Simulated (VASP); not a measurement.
# VN in VASP: work function with LDA

Aim: the work function of VN with LDA.

All numbers are computed with VASP 6.6.1; they aren't measurements. Logs are shortened: lines on timing, memory, paths and dates and some standing lists are left out, and cuts for length are marked.

### 1 The structure

The cell holds a slab with vacuum, 12 atoms: a = 2.861 Å, b = 2.861 Å, c = 24.117 Å, α = 90.00°, β = 90.00°, γ = 90.00°.

The cell was built by a generator and needn't be a form met in nature.

### 2 Work function, LDA

Contents of INCAR:

```
SYSTEM = VN
PREC = Accurate
ENCUT = 520
EDIFF = 1E-6
ISMEAR = 1
SIGMA = 0.1
LREAL = .FALSE.
LASPH = .TRUE.
NELM = 120
ALGO = Fast
ISIF = 2
LWAVE = .FALSE.
LCHARG = .TRUE.
LDIPOL = .TRUE.
IDIPOL = 3
DIPOL = 0.5 0.5 0.500
LVHAR = .TRUE.
LVACPOTAV = .TRUE.
KPAR = 4
```

Contents of KPOINTS:

```
Automatic mesh
0
G
  13 13 1
  0 0 0
```

Contents of POSCAR:

```
VN                                      
1.0
    2.8614914700      0.0000000000      0.0000000000
    0.0000000000      2.8614914700      0.0000000000
    0.0000000000      0.0000000000     24.1169000000
  V               N             
     6     6
Direct
     0.0000000000000000    0.0000000000000000    0.2950913816968726
     0.5000000000000000    0.5000000000000000    0.3709581636066821
     0.0000000000000000    0.0000000000000000    0.4613291557068070
     0.5000000000000000    0.5000000000000000    0.5386708442931931
     0.0000000000000000    1.0000000000000000    0.6290418363933178
     0.5000000000000000    0.5000000000000000    0.7049086183031273
     0.5000000000000000    0.5000000000000000    0.2843923718868216
     0.0000000000000000    0.0000000000000000    0.3738991511915982
     0.5000000000000000    0.5000000000000000    0.4561572600916592
     0.0000000000000000    0.0000000000000000    0.5438427399083408
     0.5000000000000000    0.5000000000000000    0.6261008488084017
     0.0000000000000000    1.0000000000000000    0.7156076281131782
```

Potentials or basis: VASP PAW LDA potentials, release 64 (V_sv, N).

Command:

```console
> cat potpaw_LDA.64/V_sv/POTCAR potpaw_LDA.64/N/POTCAR > POTCAR
> mpirun -np 4 vasp_std > vasp.out
```

OUTCAR:

```text
SYSTEM = VN
   PREC = Accurate
   ENCUT = 520
   EDIFF = 1E-6
   ISMEAR = 1
   LREAL = .FALSE.
   LASPH = .TRUE.
   NELM = 120
   ISIF = 2

 ion  position               nearest neighbor table
   1  0.000  0.000  0.295-   8 1.90   7 2.04   7 2.04   7 2.04   7 2.04   2 2.73   2 2.73   2 2.73
                             2 2.73
   2  0.500  0.500  0.371-   8 2.02   8 2.02   8 2.02   8 2.02   9 2.05   7 2.09   1 2.73   1 2.73
                             1 2.73   1 2.73
   3  0.000  0.000  0.461-  10 1.99   9 2.03   9 2.03   9 2.03   9 2.03   8 2.11   4 2.75   4 2.75
                             4 2.75   4 2.75
   4  0.500  0.500  0.539-   9 1.99  10 2.03  10 2.03  10 2.03  10 2.03  11 2.11   3 2.75   3 2.75
                             3 2.75   3 2.75
   5  0.000  0.000  0.629-  11 2.02  11 2.02  11 2.02  11 2.02  10 2.05  12 2.09   6 2.73   6 2.73
                             6 2.73   6 2.73
   6  0.500  0.500  0.705-  11 1.90  12 2.04  12 2.04  12 2.04  12 2.04   5 2.73   5 2.73   5 2.73
                             5 2.73
   7  0.500  0.500  0.284-   1 2.04   1 2.04   1 2.04   1 2.04   2 2.09
   8  0.000  0.000  0.374-   1 1.90   2 2.02   2 2.02   2 2.02   2 2.02   3 2.11
   9  0.500  0.500  0.456-   4 1.99   3 2.03   3 2.03   3 2.03   3 2.03   2 2.05
  10  0.000  0.000  0.544-   3 1.99   4 2.03   4 2.03   4 2.03   4 2.03   5 2.05
  11  0.500  0.500  0.626-   6 1.90   5 2.02   5 2.02   5 2.02   5 2.02   4 2.11
  12  0.000  0.000  0.716-   6 2.04   6 2.04   6 2.04   6 2.04   5 2.09

  LATTYP: Found a simple tetragonal cell.
 ALAT       =     2.8614914700
 C/A-ratio  =     8.4280873289

  Lattice vectors:

 A1 = (   2.8614914700,   0.0000000000,   0.0000000000)
 A2 = (   0.0000000000,   2.8614914700,   0.0000000000)
 A3 = (   0.0000000000,   0.0000000000,  24.1169000000)

Analysis of symmetry for initial positions (statically):
=====================================================================
 Subroutine PRICEL returns:
 Original cell was already a primitive cell.

 Routine SETGRP: Setting up the symmetry group for a
 simple tetragonal supercell.

 Subroutine GETGRP returns: Found 16 space group operations
 (whereof  8 operations were pure point group operations)
 out of a pool of 16 trial point group operations.

The static configuration has the point symmetry C_4v.
 The point group associated with its full space group is D_4h.

Analysis of symmetry for dynamics (positions and initial velocities):
=====================================================================
 Subroutine PRICEL returns:
 Original cell was already a primitive cell.

 Routine SETGRP: Setting up the symmetry group for a
 simple tetragonal supercell.

 Subroutine GETGRP returns: Found 16 space group operations
[... 146 lines left out ...]
  Fermi-wavevector in a.u.,A,eV,Ry     =   1.338795  2.529955 24.386688  1.792371
  Thomas-Fermi vector in A             =   2.467237
   LORBIT       =      0    0 simple, 1 ext, 2 COOP (PROOUT), +10 PAW based schemes
   GGA     = CA    functional components
   LHFCALC =     F    Hartree Fock is set to
   AEXX    =    0.0000 exact exchange contribution
   IVDW    =     0    specifies the selected vdW correction
   LEPSILON=     F    determine dielectric tensor
   LRPA    =     F    only Hartree local field effects (RPA)
 non-spin polarized calculation
 RMM-DIIS sequential band-by-band and
 Methfessel and Paxton  Order N= 1 SIGMA  =   0.10
  energy-cutoff  :      520.00
  volume of cell :      197.47
 maximum number of plane-waves:      5358
 NGX is ok and might be reduce to    24
   NGX = 11   NGY = 11   NGZ = 89

 number of electron     107.9999958 magnetization

 dipolmoment           0.000000      0.000000      0.000000 electrons x Angstroem

 Free energy of the ion-electron system (eV)
  ---------------------------------------------------
  ext. energy  EPLUGINS =         0.00000000
  ---------------------------------------------------
  free energy    TOTEN  =      -128.04387551 eV

  energy without entropy =     -128.03945631  energy(sigma->0) =     -128.04240245

 E-fermi :   4.1761     XC(G=0):  -7.9764

 val. band max:        4.1641925898   @ k =   0.2308   0.0769   0.0000
 cond. band min:       4.1913878131   @ k =   0.3846   0.0769   0.0000
 fundamental gap:      0.0271952233
 Fermi energy:         4.1760751555

 k-point     1 :       0.0000    0.0000    0.0000
  band No.  band energies     occupation
      1     -60.4274      2.00000
      2     -60.3301      2.00000
      3     -60.3022      2.00000
      4     -60.2967      2.00000
      5     -60.1877      2.00000
      6     -60.1869      2.00000
[... 1597 lines left out ...]
     63       5.6116     -0.00000
     64       5.7374     -0.00000

 [... further k-points ...]

------------------------ aborting loop because EDIFF is reached ----------------------------------------

  FORCE on cell =-STRESS in cart. coord.  units (eV):
  Direction    XX          YY          ZZ          XY          YZ          ZX
  --------------------------------------------------------------------------------------
  -------------------------------------------------------------------------------------
  Total       -8.7929380     -8.7929380     -0.0959815      0.0000000      0.0000000      0.0000000
  in kB      -71.3408365    -71.3408365     -0.7787387      0.0000000      0.0000000      0.0000000
  external PRESSURE =     -47.8201373 kB  Pullay stress =       0.0000000 kB

 VOLUME and BASIS-vectors are now :
 -----------------------------------------------------------------------------
  energy-cutoff  :      520.00
  volume of cell :      197.47
      direct lattice vectors                 reciprocal lattice vectors
     2.861491470  0.000000000  0.000000000     0.349468104  0.000000000  0.000000000
     0.000000000  2.861491470  0.000000000     0.000000000  0.349468104  0.000000000
     0.000000000  0.000000000 24.116900000     0.000000000  0.000000000  0.041464699

 POSITION                                       TOTAL-FORCE (eV/Angst)
 -----------------------------------------------------------------------------------
      0.00000      0.00000      7.11669         0.000000     -0.000000      0.001679
      1.43075      1.43075      8.94636        -0.000000      0.000000     -0.004420
      0.00000      0.00000     11.12583        -0.000000     -0.000000      0.003208
      1.43075      1.43075     12.99107        -0.000000      0.000000     -0.003208
      0.00000      0.00000     15.17054         0.000000     -0.000000      0.004420
      1.43075      1.43075     17.00021        -0.000000     -0.000000     -0.001679
      1.43075      1.43075      6.85866        -0.000000      0.000000      0.001199
      0.00000      0.00000      9.01729         0.000000      0.000000     -0.003241
      1.43075      1.43075     11.00110         0.000000      0.000000     -0.002187
      0.00000      0.00000     13.11580        -0.000000     -0.000000      0.002187
      1.43075      1.43075     15.09961        -0.000000     -0.000000      0.003241
      0.00000      0.00000     17.25824        -0.000000     -0.000000     -0.001199
 -----------------------------------------------------------------------------------
    total drift:                                0.000000     -0.000000      0.000000

  FREE ENERGIE OF THE ION-ELECTRON SYSTEM (eV)
  ---------------------------------------------------
  free  energy   TOTEN  =      -128.0438755128 eV

  energy  without entropy=     -128.0394563117  energy(sigma->0) =     -128.04240245

 vacuum level on the upper side and lower side of the slab         8.380         8.380
```

It took 2.2 min on 4 MPI ranks of Intel Xeon Platinum 8488C (Sapphire Rapids), shared host; peak memory 0.4 GiB.

Results:

| Quantity | Value |
| --- | --- |
| Free energy | -128.0439 eV |
| Largest force | 0.004 eV/Å |
| Band gap on the k mesh | none (metal or under the smearing width) |
| Work function of the upper face | 4.20 eV |
| Work function of the lower face | 4.20 eV |

Forces in eV/Å, atoms in the order of the input:
```
V    0.000  0.000  0.002
V    0.000  0.000 -0.004
V    0.000  0.000  0.003
V    0.000  0.000 -0.003
V    0.000  0.000  0.004
V    0.000  0.000 -0.002
N    0.000  0.000  0.001
N    0.000  0.000 -0.003
N    0.000  0.000 -0.002
N    0.000  0.000  0.002
N    0.000  0.000  0.003
N    0.000  0.000 -0.001
```

Caveat: the run has no spin polarisation. With open d or f shells a metallic result of LDA can be an artefact of self-interaction; +U or a hybrid may open a gap.
